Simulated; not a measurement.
Method: DFT PBE, scalar-relativistic, plane waves, PAW. Settings: cutoff 420 eV, Γ-centred meshes spaced at most about 0.3 Å⁻¹, and about 0.25 Å⁻¹ or finer for metals (2π included), Gaussian smearing. Spin is collinear in cells that carry moments; the others ran without spin or lost their moments.

Each guess is relaxed in cell and atoms at zero pressure, on a coarse mesh first where it starts far from rest and then on a converged one. The steps can't lower the symmetry of the start, but it can rise. Energies are static (0 K, no zero-point motion).

Two unrelaxed guesses for ZrWS₃:

A.

```cif
data_structure
_symmetry_space_group_name_H-M 'Pm-3m'
_symmetry_Int_Tables_number 221
_cell_length_a 4.7970
_cell_length_b 4.7970
_cell_length_c 4.7970
_cell_angle_alpha 90.000
_cell_angle_beta 90.000
_cell_angle_gamma 90.000
_cell_volume 110.38
loop_
_atom_site_label
_atom_site_type_symbol
_atom_site_symmetry_multiplicity
_atom_site_Wyckoff_symbol
_atom_site_fract_x
_atom_site_fract_y
_atom_site_fract_z
_atom_site_occupancy
Zr1 Zr 1 b 0.50000 0.50000 0.50000 1
W1 W 1 a 0.00000 0.00000 0.00000 1
S1 S 3 c 0.50000 0.50000 0.00000 1
```

B.

```cif
data_structure
_symmetry_space_group_name_H-M 'Cmmm'
_symmetry_Int_Tables_number 65
_cell_length_a 5.2915
_cell_length_b 8.4098
_cell_length_c 5.7247
_cell_angle_alpha 90.000
_cell_angle_beta 90.000
_cell_angle_gamma 90.000
_cell_volume 254.75
loop_
_atom_site_label
_atom_site_type_symbol
_atom_site_symmetry_multiplicity
_atom_site_Wyckoff_symbol
_atom_site_fract_x
_atom_site_fract_y
_atom_site_fract_z
_atom_site_occupancy
Zr1 Zr 2 b 0.50000 0.00000 0.00000 1
W1 W 2 c 0.50000 0.00000 0.50000 1
S1 S 4 j 0.50000 0.24609 0.50000 1
S2 S 2 d 0.00000 0.00000 0.50000 1
```

Task: Do they relax into the same structure? If not, which is lower?

Result: No. A ends lower, by 13 meV/atom. A: Pm-3m at 22.1 Å³/atom → Pm-3m (cubic perovskite type) at 23.8 Å³/atom; B: Cmmm at 25.5 Å³/atom → Cmmm at 26.0 Å³/atom. Counting S atoms around W and Zr (those within 1.25 times the shortest such distance or 1.15 times the sum of covalent radii; the shortest distance is added where it is long for a bond), the end of A has Zr 6, W 12 from 3.5 Å and the end of B has Zr 8 from 3.4 Å, W 4. End of A. Conventional cell: a = 4.917 Å. Zr has 6 S at 2.46 Å; S is surrounded by 2 Zr at 2.46 Å, 4 W at 3.48 Å and 8 S at 3.48 Å; around W lie 12 S at 3.48 Å. End of B. Conventional cell: a = 4.651 Å, b = 11.237 Å, c = 4.974 Å. Zr has 2 W at 2.49 Å and 8 S at 3.41–3.49 Å; W has 4 S at 2.33–2.45 Å and 2 Zr at 2.49 Å; S on a site of symmetry m2m is surrounded by 2 S at 2.44 Å and 1 W at 2.45 Å; 1 more site not described.

Ends held by symmetry can be saddle points. Neither end is the lowest form computed: that has space group P-6m2 (No. 187) and lies 1.24 eV/atom below the better end. Even the lowest of the cells shown lies +0.49 eV/atom against the elements. For metals, differences of a few meV/atom aren't resolved. Spin–orbit coupling, which can matter for W, is left out. The magnetic state reached may not be the lowest. Some types were kept out of the candidates beforehand, so the set may lack a known form.
